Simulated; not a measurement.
Method: DFT PBE, scalar-relativistic, plane waves, PAW. Settings: cutoff 420 eV, Γ-centred meshes spaced at most about 0.3 Å⁻¹, and about 0.25 Å⁻¹ or finer for metals (2π included), Gaussian smearing. No spin polarisation.

Temperature and zero-point effects are left out.

**Question.** Which of these relaxed structures of BiSb₄ is the lowest in energy?
A.

```
CELL_PARAMETERS angstrom
-4.41024 4.41024 1.98050
4.41024 -4.41024 1.98050
4.41024 4.41024 -1.98050
ATOMIC_POSITIONS crystal
Sb 0.32468 0.15339 0.47807
Sb 0.15339 0.67532 0.82872
Sb 0.67532 0.84661 0.52193
Sb 0.84661 0.32468 0.17128
Bi 0.00000 0.00000 0.00000
```

B.

```
CELL_PARAMETERS angstrom
2.22029 1.28188 9.10488
-2.22029 1.28188 9.10488
0.00000 -2.56377 9.10488
ATOMIC_POSITIONS crystal
Sb 0.40299 0.40299 0.40299
Sb 0.80071 0.80071 0.80071
Sb 0.19929 0.19929 0.19929
Sb 0.59701 0.59701 0.59701
Bi 0.00000 0.00000 0.00000
```

**Answer.** B. The other, A, lies 113 meV/atom higher. Forms: B R-3m; A I4/m. Counting Sb atoms around Bi (those within 1.25 times the shortest such distance or 1.15 times the sum of covalent radii, 1.27 where that leaves under three; a plus sign parts nearer from farther groups): B has Bi 6; A has Bi 4+8. A holds Sb–Sb chains (shortest 2.93 Å); in B the shortest Sb–Sb distance is 3.11 Å, near bonding range too. Both come from invented guesses. Even the lowest of the cells shown lies +0.05 eV/atom against the elements.

Spin–orbit coupling, which can matter for Bi and Sb, is left out. Cells relaxed within their symmetry can be saddle points. Some types were kept out of the candidates beforehand, so the set may lack a known form.
